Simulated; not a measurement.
# Elastic constants of TlBr at 1.9 GPa (stress–strain coefficients): input and output

Method: DFT PBEsol, scalar-relativistic, plane waves, PAW.

Launched with:
```bash
dft run input.yaml --threads 1 --pin off --max-ram 1228MiB --backend cpu --events-out ev --progress --plain --runs-dir out
```

Input (bare energies are in eV):
```yaml
crystal:
  lattice:
    - [0.0, 3.2001, 3.2001]
    - [3.2001, 0.0, 3.2001]
    - [3.2001, 3.2001, 0.0]
  atoms:
    - { symbol: Tl, position: [0.0, 0.0, 0.0] }
    - { symbol: Br, position: [0.5, 0.5, 0.5] }
basis:
  ecutwfc: 420
kpoints:
  mp_grid: { grid: [8, 8, 8] }
hamiltonian:
  xc: pbesol
scf:
  occupations: { method: fixed }
output:
  forces: true
  stress: true
  eigenvalues: true
elastic:
  mode: relaxed_ion
  stencil: two_point
```

From the output:
```
--- Elastic constants: 2 strain directions × 2 members + reference (group order 48) ---
  dense FFT box of the reference and of every strained cell: 32×32×32
  strains applied: 11, 23; error gains: componentwise 1.00 (the most a stress slope's error grows in a printed constant), spectral 1.73 (1 for all six strains in a standard setting)
  C = ∂σ_k/∂η_j (tension-positive GPa; Voigt order 11 22 33 23 13 12):
        71.389      9.258      9.258     -0.000     -0.000     -0.000
         9.258     71.389      9.258     -0.000     -0.000     -0.000
         9.258      9.258     71.389     -0.000      0.000     -0.000
        -0.000      0.000      0.000      1.521     -0.000      0.000
        -0.000      0.000      0.000      0.000      1.521      0.000
         0.000     -0.000      0.000     -0.000     -0.000      1.521
  reference stress σ⁰ (GPa):     -1.864     -1.864     -1.864      0.000     -0.000      0.000
  C* (energy form; C + prestress term) asymmetry max|C*_kj − C*_jk| = 3.553e-15 GPa — a small one proves nothing (zero by symmetry where the batch's group is 432, −43m or m−3m); a large one is finite-difference/SCF noise where every solve ...
  moduli (Voigt/Reuss/Hill, GPa): K = 29.97/29.97/29.97   G = 13.34/2.45/7.90   E = 21.78   ν = 0.379
  mechanically stable: yes (min eigenvalue of sym C = 1.52 GPa)
  strain η (Voigt 11):  stress-route row diagonal C_11 = 71.39 GPa, energy-path curvature d²(F+E_count+ΔE)/dδ²/Ω₀ = 71.38 GPa
         δ    σ_11 (GPa) F (eV) n_scf n_hpsi n_pw
    -2.000e-3      -2.0083      -14033.6716110       8   16585   1299   relax 0 steps, max|allowed force component| 5.92e-31 eV/Å
     2.000e-3      -1.7228      -14033.6746615       5   15492   1303   relax 0 steps, max|allowed force component| 3.70e-31 eV/Å
  strain η (Voigt 23):  stress-route row diagonal C_44 = 1.52 GPa, energy-path curvature d²(F+E_count+ΔE)/dδ²/Ω₀ = 2.45 GPa
         δ    σ_23 (GPa) F (eV) n_scf n_hpsi n_pw
    -2.000e-3      -0.0030      -14033.6731938       6   24158   1303   relax 0 steps, max|allowed force component| 2.98e-30 eV/Å
     2.000e-3       0.0030      -14033.6731938       5   20931   1303   relax 0 steps, max|allowed force component| 1.26e-29 eV/Å
```

It took 16 s on 1 thread of Arm Neoverse V2 (shared host), peak memory 0.38 GiB.

The cell is the ideal cubic rocksalt prototype; this isn't the usual structure of the compound. Spin–orbit coupling is left out, which can shift energies with elements as heavy as these.